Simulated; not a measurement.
# How settings move the results for SbRu

```
Ru Sb
1.0
     0.00000    2.69425    2.69425
     2.69425    0.00000    2.69425
     2.69425    2.69425    0.00000
Ru Sb
1 1
Direct
  0.00000 0.00000 0.00000
  0.50000 0.50000 0.50000
```

Atoms are numbered in the order listed.

The structure comes from a relaxation in the same program, started in the rocksalt type, and has space group Fm-3m. Whether it is a known phase or the ground state wasn't checked.

Spin polarisation is left out, and whether a magnetic state lies lower isn't shown here.

No spin–orbit coupling, which matters for the heavy atoms here.

Method: DFT, PBE, all-electron LAPW, scalar-relativistic.

Numerical set-up: a Γ-centred 12×12×12 k mesh, Fermi–Dirac smearing of 0.08 eV, basis error target 0.5 meV/atom, no spin polarisation. One setting is then changed at a time.

```tsv
k mesh	free energy less the base's (meV/atom)	P (GPa)	cutoff chosen (eV)
12×12×12 (base)	0.0	0.03	296
4×4×4	-10.3	-0.36	296
6×6×6	-12.1	-0.30	296
9×9×9	2.2	0.04	296
17×17×17	-0.5	0.00	296
```

Timing: 5 timed runs behind this (inputs of 2 atoms) needed 4 to 58 s of wall time each (median 14 s), on one thread of Arm Neoverse V1 or Arm Neoverse V2. The hosts were shared, and the program was a development build.
